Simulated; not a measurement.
SiF as a chair-type functionalised monolayer was relaxed with 4 functionals, cell and atoms free, the symmetry of the start kept (meshes: PBE 12×12×1, r2SCAN 6×6×1, PBEsol 6×6×1, LDA 6×6×1). The calculation is spin-unpolarised, and the structure need not be a phase that has been made.

The r2SCAN result:
```
Si F
1.0
     3.92795    0.00000    0.00000
    -1.96398    3.40171    0.00000
     0.00000    0.00000   31.25120
Si F
2 2
Direct
  0.33333 0.66667 0.33131
  0.66667 0.33333 0.30866
  0.33333 0.66667 0.38282
  0.66667 0.33333 0.25716
```
Periodic in the plane only; c spans the vacuum.

In-plane lattice: a = 3.928 Å, b = 3.928 Å, γ = 120.0°; thickness between the outer nuclei 3.93 Å. Si has 1 F at 1.61 Å and 3 Si at 2.38 Å; F has 1 Si at 1.61 Å.

Question: How does the cell change with PBEsol?

Answer: a = 3.941 Å; the area differs by +0.7 % from r2SCAN's. Around Si lie 1 F at 1.62 Å and 3 Si at 2.38 Å; around F lie 1 Si at 1.62 Å.

Question: How does the cell change with LDA?

Answer: a = 3.909 Å; the area differs by -1.0 % from r2SCAN's. Si is surrounded by 1 F at 1.61 Å and 3 Si at 2.36 Å; F is surrounded by 1 Si at 1.61 Å.

Question: Held at the r2SCAN cell, what mean stress do LDA and PBE find, and does its sign point to their own minimum?

Answer: Yes. LDA -0.52 N/m, and its relaxed area is -1.0 % from r2SCAN's; PBE +0.71 N/m, and its relaxed area is +2.0 % from r2SCAN's. Compression counts positive, so a positive stress asks for a larger cell.

Wall times with 4 atoms in the input: LDA single point, 7.4 s; PBE band structure, 8.4 s; PBEsol relaxation, 13 s; LDA relaxation, 21 s; r2SCAN relaxation, 28 s; PBE relaxation, 53 s. They ran on 4 threads of Intel Xeon at 2.5 GHz (Skylake/Cascade Lake). The times give a sense of scale, and aren't a controlled comparison. The hosts were shared with other jobs. The program was a development build.
